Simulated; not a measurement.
All numbers below come from an electronic-structure code, DFT PBE, scalar-relativistic, plane waves, PAW. All cells share a 420 eV cutoff and Γ-centred k meshes spaced at most about 0.3 Å⁻¹ (about 0.25 or finer for metals, 2π included). No spin polarisation.

Each guess is relaxed in cell and atoms at zero pressure, on a coarse mesh first where it starts far from rest and then on a converged one. The steps can't lower the symmetry of the start, but it can rise. Energies are static (0 K, no zero-point motion).

Two unrelaxed guesses for Al5As:

A.

```
CELL_PARAMETERS angstrom
0.00000 3.51699 3.51699
3.51699 0.00000 3.51699
3.51699 3.51699 0.00000
ATOMIC_POSITIONS crystal
Al 0.37500 0.37500 0.87500
Al 0.37500 0.87500 0.37500
Al 0.87500 0.37500 0.37500
Al 0.37500 0.37500 0.37500
Al 0.75000 0.75000 0.75000
As 0.00000 0.00000 0.00000
```

B.

```
CELL_PARAMETERS angstrom
6.57906 0.00000 0.00000
-3.28953 5.69763 0.00000
0.00000 0.00000 5.24286
ATOMIC_POSITIONS crystal
Al 0.00000 0.00000 0.23763
Al 0.00000 0.00000 0.76237
Al 0.50000 0.00000 0.50000
Al 0.00000 0.50000 0.50000
Al 0.50000 0.50000 0.50000
As 0.00000 0.00000 0.50000
```

Question: Where do they end, and which end is lower?

Answer: A ends lower, by 0.56 eV/atom. A: F-43m at 14.5 Å³/atom → F-43m at 17.8 Å³/atom; B: P6/mmm at 32.8 Å³/atom → P6/mmm at 33.9 Å³/atom. Counting Al atoms around As (those within 1.25 times the shortest such distance or 1.15 times the sum of covalent radii, 1.27 where that leaves under three; the shortest distance is added where it exceeds 1.18 times the sum of covalent radii), the end of A has As 16 from 3.1 Å and the end of B has As 8. End of A. Conventional cell: a = 7.536 Å. Al on a site of symmetry 3m has 6 Al at 2.65–2.67 Å, 3 Al at 3.12 Å and 3 As at 3.13 Å; around Al on a site of symmetry -43m lie 12 Al at 3.12 Å and 4 As at 3.26 Å; around As lie 16 Al at 3.13–3.26 Å. End of B. Conventional cell: a = 5.428 Å, c = 7.967 Å. Around Al on a site of symmetry 6mm lie 1 As at 2.52 Å and 1 Al at 2.92 Å; Al on a site of symmetry mmm has 2 As at 2.71 Å and 4 Al at 2.71 Å; around As lie 2 Al at 2.52 Å and 6 Al at 2.71 Å.

Ends held by symmetry can be saddle points. Neither end is the lowest form computed: that has space group Pmm2 (No. 25) and lies 264 meV/atom below the better end. Even the lowest of the cells shown lies +0.24 eV/atom against the elements. Some types were kept out of the candidates beforehand, so the set may lack a known form.
